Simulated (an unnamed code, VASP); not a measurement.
**CuO in VASP and in the unnamed code**

```
CELL_PARAMETERS angstrom
2.55255 0.00000 0.00000
0.00000 2.55255 0.00000
0.00000 0.00000 2.55255
ATOMIC_POSITIONS crystal
Cu 0.00000 0.00000 0.00000
O 0.50000 0.50000 0.50000
```

Measurements of this composition are mostly on another form, of space group No. 15.

Alike in both runs: task relaxation of cell and atoms; functional PBE; k mesh 10 × 10 × 10; occupations fermi-dirac, width 0.05 eV; no spin polarisation.

|  | VASP | unnamed code |
| --- | --- | --- |
| version | VASP 6.6.1 | unnamed code |
| potentials or method | VASP PAW PBE potentials, release 64 (Cu, O) | unnamed-code PAW |
| plane-wave cutoff (eV) | 600 | 420 |
| valence electrons in the cell | 17 | 25 |

VASP gave:

| Quantity | Value |
| --- | --- |
| gap on the k mesh at the Fermi level, each at its own relaxed structure (eV) | none |
| relaxed volume (Å³/atom) | 9.16 |
| relaxed cell length with the largest relative difference (Å) | 2.636 |
| energy change over the relaxation (meV/atom) | -50 |

What did the unnamed code give for the same quantities?

gap on the k mesh at the Fermi level, each at its own relaxed structure (eV): none; relaxed volume (Å³/atom): 9.15; relaxed cell length with the largest relative difference (Å): 2.636; energy change over the relaxation (meV/atom): -50.

A gap of «none» marks a metal or a gap that the smearing closes. The two sets of potentials don't hold the same shells in valence.

Caveats: an odd number of electrons without spin polarisation forces a metal; a magnetic or distorted state may lie lower; the run has no spin polarisation; semilocal functionals often make such compounds metallic where correlation or magnetic order opens a gap, which also shifts bond lengths; the plane-wave basis is chosen anew once the cell has moved, so the energies of steps on either side of that aren't comparable (unnamed code); the pressure holds a Pulay correction of +0.7 GPa for the finite cutoff (unnamed code).

Time and hardware:

|  | VASP | unnamed code |
| --- | --- | --- |
| wall time | not given | 6 s |
| run on | 1 core | 2 threads |
| processor | Intel Xeon Platinum 8488C (Sapphire Rapids) | Arm Neoverse V1 |
| launch command | `mpirun -np 1 vasp_std > vasp.out` | `dft run input.yaml --threads 2 --pin off --max-ram 5632MiB --backend cpu --events-out ev --progress --plain --runs-dir out` |

Each time is that of a single run on a host shared with other jobs, which can slow it. The unnamed code's time covers its whole relaxation, of 8 steps. The unnamed code was a development build. These times show the scale of the cost.
